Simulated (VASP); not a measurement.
# Fe: spin spirals

Fe, Fmmm (no. 69), 1 atom in the cell. LDA, spin spirals by the generalised Bloch condition; PAW potentials Fe (LDA set).

Cutoff of each spinor part (eV): 350; U: none.

## Input

INCAR.step1:
```
SYSTEM = Fe
PREC     = Accurate       ! precision mode
ENCUT    = 450            ! plane-wave cutoff, eV
EDIFF    = 1E-7           ! SCF threshold, eV
NELM     = 200            ! most SCF steps
ALGO     = Normal         ! electronic algorithm
ISMEAR   = 1              ! smearing method
SIGMA    = 0.1            ! smearing width, eV
LREAL    = .FALSE.        ! projectors in reciprocal space
LASPH    = .TRUE.         ! aspherical terms in the spheres
LMAXMIX  = 4              ! l up to which the mixer works
LWAVE    = .FALSE.        ! write WAVECAR
LCHARG   = .FALSE.        ! write CHGCAR
GGA      = CA             ! functional
VOSKOWN  = 1            
ENINI    = 350          
LNONCOLLINEAR= .TRUE.         ! non-collinear magnetism
ISYM     = -1           
GGA_COMPAT= .FALSE.      
MAGMOM   = 3.5 0 0        ! initial moments
LSPIRAL  = .TRUE.       
LZEROZ   = .TRUE.       
I_CONSTRAINED_M= 1            
LAMBDA   = 0.0          
M_CONSTR = 3.5 0 0      
RWIGS    = 1.22         
NBANDS   = 20             ! bands
QSPIRAL  = 0 0 0         
```

INCAR.step2, as INCAR.step1 but for:
```
- QSPIRAL = 0 0 0
+ QSPIRAL = 0.0114 0.0864 0.075
```

INCAR.step3 to INCAR.step7 change the same tag again: QSPIRAL = 0.0228 0.1728 0.15, 0.038 0.288 0.25, 0.0533 0.4033 0.35, 0.0647 0.4897 0.425, 0.0761 0.5761 0.5.

KPOINTS:
```
k-points
0
Gamma
  19 19 19
```

POSCAR:
```
Fe
1.0
    0.0000000000      1.9417396906      1.9651051623
    1.4984397099      0.0000000000      1.9651051623
    1.4984397099      1.9417396906      0.0000000000
Fe
1
Direct
    0.0000000000      0.0000000000      0.0000000000
```

Commands (each step's output is kept before the next begins):
```
cat potpaw_LDA.64/Fe/POTCAR > POTCAR
cp INCAR.step1 INCAR
mpirun -np 4 vasp_ncl > vasp.out
rm WAVECAR CHG
cp INCAR.step2 INCAR
mpirun -np 4 vasp_ncl > vasp.out
rm WAVECAR CHG
cp INCAR.step3 INCAR
mpirun -np 4 vasp_ncl > vasp.out
rm WAVECAR CHG
cp INCAR.step4 INCAR
mpirun -np 4 vasp_ncl > vasp.out
rm WAVECAR CHG
cp INCAR.step5 INCAR
mpirun -np 4 vasp_ncl > vasp.out
rm WAVECAR CHG
cp INCAR.step6 INCAR
mpirun -np 4 vasp_ncl > vasp.out
rm WAVECAR CHG
cp INCAR.step7 INCAR
mpirun -np 4 vasp_ncl > vasp.out
```

## Result

- Lowest energy against q = 0 (meV per cell): 0.0
- Spin stiffness (meV Å^2): 278

Spin spirals:

| q (reciprocal lattice) | length of q (1/Å) | Energy (meV per cell) | Moment (muB) |
|---|---|---|---|
| 0.000 0.000 0.000 | 0.000 | 0.0 | 2.24 |
| 0.011 0.086 0.075 | 0.317 | 15.4 | 2.24 |
| 0.023 0.173 0.150 | 0.633 | 62.8 | 2.23 |
| 0.038 0.288 0.250 | 1.055 | 171.6 | 2.10 |
| 0.053 0.403 0.350 | 1.478 | 266.3 | 1.71 |
| 0.065 0.490 0.425 | 1.794 | 309.2 | 1.49 |
| 0.076 0.576 0.500 | 2.111 | 325.4 | 1.40 |

VASP 6.6.1 took 4123 s on 4 cores (AMD EPYC 9R45 (Zen 5)), a shared host.
